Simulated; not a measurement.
# Formation energy of AlB2-type YB₂

Level of theory: DFT, PBE, scalar-relativistic, no spin polarisation; plane waves to 420 eV with PAW datasets, Γ-centred 12×12×10 mesh, 0.05 eV Gaussian smearing. The datasets are the program's generated set soft_2.

The start was a prototype's sites filled with these elements; the Crystallography Open Database holds the compound in this structure.

It takes space group P6/mmm (No. 191, hexagonal). Conventional cell: a = 3.296 Å, b = 3.296 Å, c = 3.858 Å, α = 90.00°, β = 90.00°, γ = 120.00°. Around Y (site symmetry 6/mmm) lie 12 B at 2.71 Å. Around B (site symmetry -6m2) lie 3 B at 1.90 Å. (Shells end 15 % past the nearest neighbour.)

The elements were computed in their standard states with the same datasets, cutoff and functional. Total energies depend on the potentials used, so only differences within one code and one set of settings carry meaning.

Energy of the relaxed cell (3 atoms, smearing extrapolated to zero): -4162.234 eV. Elements, in eV/atom: Y -3848.670, B -155.914.

Problem. What is the formation energy?

Solution. [-4162.234 − (1 × -3848.670 + 2 × -155.914)] / 3 = -0.58 eV/atom, or -56 kJ per mole of atoms.

The value is for 0 K, without zero-point energy. A negative value shows stability against the elements alone, not against other compounds or structures.

The calculation's cell holds 17 valence electrons, an odd number. Without magnetic order each band takes two, so one stays part-filled and the crystal must be a metal. (Only strong correlation, outside this picture, could make a Mott insulator of it.)

Spin polarisation wasn't tried.

Run time: the PBE single point behind this (3 atoms in its input) took 16 s of wall time on 2 threads of Arm Neoverse V1, with a peak memory of 0.38 GiB. The command was `dft run input.yaml --threads 2 --pin off --max-ram 2662MiB --backend cpu --events-out ev --progress --plain --runs-dir out`. The host was shared with other jobs. The program was a development build.
